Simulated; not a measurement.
## Re2GeSe3: competing structures

Computed with an electronic-structure code, DFT PBE, scalar-relativistic, plane waves, PAW. All cells share a 420 eV cutoff and Γ-centred k meshes spaced at most about 0.3 Å⁻¹ (about 0.25 or finer for metals, 2π included). Cells run with spin keep no moment; the others have no spin polarisation.

Formation energies are uncorrected and refer to the elements' standard structures at the same level.

All energies are static (0 K, no zero-point motion). Only the structures computed here compete, so a lower one can exist. No dispersion correction is applied, so the spacing and binding between layers, chains or molecules are poorly described (P4mm, P-3m1), and this can change margins and order among such cells. Spin–orbit coupling, which can matter for Re, is left out. The reference form of Se is held partly by dispersion forces, which this level lacks.

Invented guesses were relaxed alike, and ends that match in structure were merged. ΔE counts from the first row. Coordination counts Ge or Se atoms around Re (for each partner element, those within 1.25 times its shortest distance or 1.15 times the sum of covalent radii, where it is the nearest in units of that sum or under 1.3).

```json
{"#": "1", "reached from": "AlSi3W2 type (P4mm)", "type and space group": "P4mm (No. 99)", "atoms": "6", "Å³/atom": "20.1", "coordination": "Re 8", "ΔE (meV/atom)": "0", "gap on mesh (eV)": "0.00"}
{"#": "2", "reached from": "Sn2PbSe3 type (P-3m1)", "type and space group": "P-3m1 (No. 164)", "atoms": "6", "Å³/atom": "18.2", "coordination": "Re 6", "ΔE (meV/atom)": "108", "gap on mesh (eV)": "0.00"}
{"#": "3", "reached from": "random cell", "type and space group": "P-6m2 (No. 187)", "atoms": "6", "Å³/atom": "23.3", "coordination": "Re 6", "ΔE (meV/atom)": "229", "gap on mesh (eV)": "0.00"}
```

The lowest: Space group P4mm (No. 99), tetragonal, a = 3.035 Å, c = 13.114 Å. Re on its first site has 4 Se at 2.58 Å, 4 Ge at 2.75 Å and 4 Re at 3.04 Å; Re on its second site has 8 Se at 2.65–2.66 Å and 4 Re at 3.04 Å; around Ge lie 4 Re at 2.75 Å, 4 Ge at 3.04 Å and 1 Se at 3.15 Å; Se on its first site has 4 Re at 2.65 Å and 5 Se at 3.04–3.13 Å; Se on its second site is surrounded by 4 Re at 2.66 Å and 5 Se at 3.04–3.13 Å; 1 more site not described. Its energy over the elements is +0.16 eV/atom. A positive value: parting into the elements would lower its energy. An observed structure of this formula, if there is one, may be missing.

Space group P4mm (No. 99). a = 3.035 Å, b = 3.035 Å, c = 13.114 Å, α = 90.00°, β = 90.00°, γ = 90.00°
```csv
atom,site,symmetry,x,y,z
Re,1a,4mm,0.0000,0.0000,0.0092
Re,1b,4mm,0.5000,0.5000,0.4842
Ge,1b,4mm,0.5000,0.5000,0.1403
Se,1a,4mm,0.0000,0.0000,0.6026
Se,1a,4mm,0.0000,0.0000,0.3637
Se,1b,4mm,0.5000,0.5000,0.8999
```

The second: Space group P-3m1 (No. 164), trigonal, a = 3.116 Å, c = 13.009 Å. Around Re lie 3 Se at 2.48 Å, 3 Se at 2.72 Å and 6 Re at 3.12 Å; Ge is surrounded by 6 Ge at 3.12 Å and 6 Se at 3.29 Å; Se on a site of symmetry 3m is surrounded by 3 Re at 2.48 Å, 6 Se at 3.12 Å and 3 Ge at 3.29 Å; Se on a site of symmetry -3m is surrounded by 6 Re at 2.72 Å and 6 Se at 3.12 Å. Counting Ge or Se atoms around Re, the first has Re 8 and the second has Re 6. Cells relaxed within their symmetry can be saddle points.

```yaml
crystal:
  lattice:
    - [3.11553, 0.00000, 0.00000]
    - [-1.55776, 2.69813, 0.00000]
    - [0.00000, 0.00000, 13.00902]
  atoms:
    - { symbol: Re, position: [0.33333, 0.66667, 0.65674] }
    - { symbol: Re, position: [0.66667, 0.33333, 0.34326] }
    - { symbol: Ge, position: [0.00000, 0.00000, 0.00000] }
    - { symbol: Se, position: [0.33333, 0.66667, 0.21150] }
    - { symbol: Se, position: [0.66667, 0.33333, 0.78850] }
    - { symbol: Se, position: [0.00000, 0.00000, 0.50000] }
```

Some types were kept out of the candidates beforehand, so the set may lack a known form.
